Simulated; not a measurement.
## YN (rocksalt): gap against strain (uniaxial along x, other directions held)

YN built on the rocksalt prototype, relaxed with r2SCAN in a PAW code, then strained (uniaxial along x, other directions held; changes of length per length, axes as in the cell below) with the atoms relaxed again within the symmetry that is left. Space group Fm-3m (No. 225), cubic; a = 4.896 Å in the conventional setting, 14.67 Å³ an atom. Y is surrounded by 6 N at 2.45 Å; N is surrounded by 6 Y at 2.45 Å. No spin polarisation and no zero-point or thermal motion.

```
CELL_PARAMETERS angstrom
0.00000 2.44805 2.44805
2.44805 0.00000 2.44805
2.44805 2.44805 0.00000
ATOMIC_POSITIONS crystal
Y 0.00000 0.00000 0.00000
N 0.50000 0.50000 0.50000
```

Gaps are the least over each mesh (r2SCAN 10×10×10, HSE06 6×6×6 when unstrained) and the special points, which keep their unstrained names; stress is the change from the unstrained cell, compression positive.

```
strain (%)  gap, r2SCAN (eV)  gap, HSE06 (eV)  edges, HSE06  stress along the strain, r2SCAN (GPa)  energy rise, r2SCAN (meV/atom)
     -5.46             0.136            0.695         Γ → X                                 +25.74                            57.4
      -4.0             0.275            0.822         Γ → X                                 +17.21                            28.9
     -2.45             0.406            0.939         Γ → X                                  +9.56                            10.1
       0.0             0.582            1.094         Γ → X                                   0.00                             0.0
```

Task: Estimate the row for a strain of +5.69 %.

Result:
```
strain (%)  gap, r2SCAN (eV)  gap, HSE06 (eV)  edges, HSE06  stress along the strain, r2SCAN (GPa)  energy rise, r2SCAN (meV/atom)
     +5.69             0.570            1.109         Γ → X                                 -13.48                            39.7
```

Between zero and the nearest strains the slope of the HSE06 gap against strain is +0.063 eV per percent for negative and +0.002 for positive strain.

The meshes of the hybrids are coarse, so their gaps aren't converged to the digits shown.

Wall time of the runs with 2 atoms in the input: r2SCAN single point (5 runs), 1.5 to 4 s each; HSE06 single point (5 runs), 13 to 50 s each. They ran on 2 to 4 threads of Arm Neoverse V1 (where recorded). Each time covers all that its run computed. Some hosts were shared, so the times are rough. The program was a development build.
